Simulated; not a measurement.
input.yaml

```yaml
crystal:
  lattice:
    - [-1.5133646399, 1.8417112102, 1.3498383208]
    - [1.8417112102, -1.5133646399, 1.3498383208]
    - [3.0749558261, 3.0749558261, -0.7484709759]
  atoms:
    - { symbol: Rh, position: [0.0416678326, 0.9583321674, 0.0] }
    - { symbol: Rh, position: [0.7083321674, 0.2916678326, 0.5] }
hamiltonian:
  xc: r2scan
  pseudopotentials:
    kind: paw
    paw:
      Rh: "pseudopotentials/Rh.paw"
basis:
  ecutwfc: 500
  fft_grid_basis: typed
kpoints:
  mp_grid: { grid: [15, 15, 8], shift: [0, 0, 0] }
magnetization:
  spin_polarized: false
scf:
  occupations: { method: fermi_dirac, width: 0.1 }
  lower_state_search: "off"
output:
  stress: true
```

Output

```
Engine: dft, x86_64-unknown-linux-gnu
Pseudopotentials: kind: paw
Pseudopotential: Rh, paw, valence charge 17, recommended cutoff 500 eV (meta_gga) 
Functional definition: r2SCAN
  parameter k0 = 0.174
  parameter k1 = 0.065
  parameter a1 = 4.9479
  exchange = r2scan_x(k0 = k0, k1 = k1, a1 = a1)
  correlation = r2scan_c
Crystal: 2 atoms, lattice volume = 28.676 Å³
Basis set: ecut = 500 eV, 713 PW (Γ), exchange–correlation on 80×80×144 points (64 copies of the dense FFT grid, shifted against one another)
Bands: 21, of which v1, the nominal top of the filled ones, is band 17 counted from 1 (16 counted from 0)
Symmetry: 4 space group operations
Space group: C2/c (ITA 15), of the structure as read, at distance tolerance 3.1e-5 Å
k-points: 488 of 1800
Non-local potential: Rh, projectors of the file, l = 0: 3, l = 1: 2, l = 2: 2, l = 3: 1
PAW form: soft (Blöchl's): semilocal exchange-correlation on the pseudo side does not see the compensation charge
PAW frozen core: Rh, regenerated for the run's functional (the file was generated under x = pbe(κ = 0.804, μ = 0.2195149727645171), c = pbe(β = 0.06672455060314922))
PAW one-centre angular grid: Rh, 590 points (default); XC on 160 Gauss nodes
Initial density: superposition of atomic densities (neutral atoms: chi_scale 0, normalization atom), corrected by the library's trained network
Initial wavefunctions: pseudopotential atomic-orbital guess
Functional: x = r2scan, c = r2scan; τ floored in thin density (d = 2e-4 eV/Å³)
SCF iter   1: F=-12830.467816 eV  HF=-12830.449176 eV  |F-HF|=1.86e-2  |Δ(HF+E_count)|=         —  Δρ=1.08e-2  dr2=8.20e-3  dr2_τ=1.08e-2  ethr=1.77e-3  ⟨swp⟩=4.9  Hψ=43357  notcnv=0
SCF iter   2: F=-12830.470441 eV  HF=-12830.468830 eV  |F-HF|=1.61e-3  |Δ(HF+E_count)|=   1.97e-2  Δρ=6.49e-3  dr2=3.76e-3  dr2_τ=4.79e-4  ethr=2.41e-5  ⟨swp⟩=2.0  Hψ=21473  notcnv=0
SCF iter   3: F=-12830.470508 eV  HF=-12830.471074 eV  |F-HF|=5.66e-4  |Δ(HF+E_count)|=   2.24e-3  Δρ=1.82e-3  dr2=8.78e-4  dr2_τ=1.08e-4  ethr=1.11e-5  ⟨swp⟩=2.0  Hψ=16900  notcnv=0
SCF iter   4: F=-12830.470943 eV  HF=-12830.470911 eV  |F-HF|=3.18e-5  |Δ(HF+E_count)|=   1.63e-4  Δρ=3.99e-4  dr2=1.31e-5  dr2_τ=1.34e-5  ethr=2.58e-6  ⟨swp⟩=3.0  Hψ=21652  notcnv=0
SCF iter   5: F=-12830.470951 eV  HF=-12830.470939 eV  |F-HF|=1.20e-5  |Δ(HF+E_count)|=   2.82e-5  Δρ=1.56e-4  dr2=2.08e-6  dr2_τ=5.71e-7  ethr=3.84e-8  ⟨swp⟩=2.7  Hψ=19984  notcnv=0
SCF iter   6: F=-12830.470955 eV  HF=-12830.470955 eV  |F-HF|=1.60e-7  |Δ(HF+E_count)|=   1.56e-5  Δρ=2.33e-5  dr2=9.39e-8  dr2_τ=1.13e-8  ethr=2.94e-10  ⟨swp⟩=3.1  Hψ=47321  notcnv=0
SCF 1 converged in 6 iterations: F = -12830.470955 eV  dr2 = 9.39e-8
SCF converged after 6 iterations
Free energy (F): -12830.470955 eV
Harris-Foulkes:  -12830.470955 eV  (|F-HF|=1.60e-7)
Internal energy: -12830.356378 eV  (E = F + TS)
E sigma→0 (E₀):  -12830.413667 eV
Entropy (-TS):   -0.114577 eV (-57.288 meV/atom)
Fermi energy:    21.111950 eV
--- Per-component energies (eV) ---
  E_band       = -238.896840
  E_kinetic    = 1143.769685
  E_local      = -3232.665819  (includes V_loc(G=0)·N_el)
  E_nonlocal   = 711.123322
  E_hartree    = 1136.234918
  E_xc         = -432.422983
  E_vxc        = -626.510070  (∫ρ·V_xc dr)
  E_paw        = -7208.447158  (= ΣΔE_a)
  E_vpaw       = -549.521851  (= ΣTr[D̂ρ^β])
  E_aug_tail   = 0.001397  (compensation charges beyond the density's cutoff)
  E_vtau       = 42.430875  (kinetic-family band-sum trace: ∫τ·v_τ [+ j·A + Jᵃ·Aᵃ] dr)
  E_ewald      = -4947.209822
  E_core_change = -0.739919  (= ΣΔE_core)
  E_smearing   = -0.114577  (= −TS)
  E_closure    = -0.000000  (closes the sum)
  Σ components = -12830.470955   (vs F -12830.470955, Δ=0.00e0)
--- Stress (GPa, compression-positive) ---
       -9.888249      -0.253260       0.067225
       -0.253260      -9.888249       0.067225
        0.067225       0.067225      -9.644162
  P = ⅓ Tr σ = -9.8069 GPa (-98.069 kbar)
```

Launched by

```sh
dft run input.yaml --threads 1 --pin off --max-ram 3584MiB --backend cpu --events-out ev --progress --plain --runs-dir out
```

On 1 thread of Intel(R) Xeon(R) Platinum 8259CL CPU @ 2.50GHz (Skylake/Cascade Lake) (shared host) this took about 54 s of wall time and 54 s of CPU time.
